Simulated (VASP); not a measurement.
## From VASP inputs to the unnamed code: Be₂C (strained antifluorite)

INCAR

```
NSW = 0
SIGMA = 0.02
LASPH = .TRUE.
LWAVE = .FALSE.
ISIF = 2
LCHARG = .FALSE.
LREAL = .FALSE.
EDIFF = 1E-7
ISMEAR = -1
IBRION = -1
NBANDS = 11
NELM = 120
GGA = PE
PREC = Accurate
ENCUT = 520
```

KPOINTS

```
KPOINTS created by Atomic Simulation Environment
0
Gamma
10 10 10
0 0 0
```

KPOINTS_OPT

```
special points
7
Reciprocal
0.0000000000 0.0000000000 0.0000000000 1
0.5000000000 0.0000000000 0.5000000000 1
0.6250000000 0.2500000000 0.6250000000 1
0.3750000000 0.3750000000 0.7500000000 1
0.5000000000 0.5000000000 0.5000000000 1
0.5000000000 0.2500000000 0.7500000000 1
0.0000000000 0.5000000000 0.5000000000 1
```

POSCAR

```
C  Be
 1.0000000000000000
     0.0464986634000000    2.1529721609000001    2.1529721609000001
     2.1529721609000001    0.0464986634000000    2.1529721609000001
     2.1529721609000001    2.1529721609000001    0.0464986634000000
 C   Be
   1   2
Cartesian
  0.0000000000000000  0.0000000000000000 -0.0000000000000000
  1.0910136547713847  1.0910136547713847  1.0910136547713849
  3.2614293304286148  3.2614293304286148  3.2614293304286144
```

VASP ran with the recommended PBE PAW datasets (8 valence electrons in the cell).

Question: Write an unnamed-code input for this cell and level of theory.

Answer: 

```yaml
crystal:
  lattice:
    - [0.0464986634, 2.1529721609, 2.1529721609]
    - [2.1529721609, 0.0464986634, 2.1529721609]
    - [2.1529721609, 2.1529721609, 0.0464986634]
  atoms:
    - { symbol: C, position: [0.0, 0.0, 0.0] }
    - { symbol: Be, position: [0.2506669607, 0.2506669607, 0.2506669607] }
    - { symbol: Be, position: [0.7493330393, 0.7493330393, 0.7493330393] }
kpoints:
  mp_grid: { grid: [10, 10, 10] }
  band_path:
    path:
      - [0.0, 0.0, 0.0]
      - [0.5, 0.0, 0.5]
      - [0.625, 0.25, 0.625]
      - [0.375, 0.375, 0.75]
      - [0.5, 0.5, 0.5]
      - [0.5, 0.25, 0.75]
      - [0.0, 0.5, 0.5]
    npoints: 1
hamiltonian:
  xc: pbe
scf:
  occupations: { method: fermi_dirac, width: 0.02 }
  n_extra_bands: 4
output:
  forces: true
  stress: true
  eigenvalues: true
```

Other inputs would serve too.

|  | VASP | unnamed code |
| --- | --- | --- |
| gap between bands v and c | 1.12 eV | 1.13 eV |
| least direct gap | 3.60 eV | 3.61 eV |
| pressure | 11.4 GPa | 11.0 GPa |
| largest force | 0.03 eV/Å | 0.02 eV/Å |

Each program uses its own PAW datasets. VASP's cell holds 8 valence electrons and the unnamed code's 8. The unnamed code's stress includes a Pulay correction; VASP's doesn't.

The PBE single point behind this (3 atoms in its input) took 12 s of wall time on one MPI rank of Intel Xeon Platinum 8488C. Command: `mpirun -np 1 vasp_std`. The host was shared with other jobs.
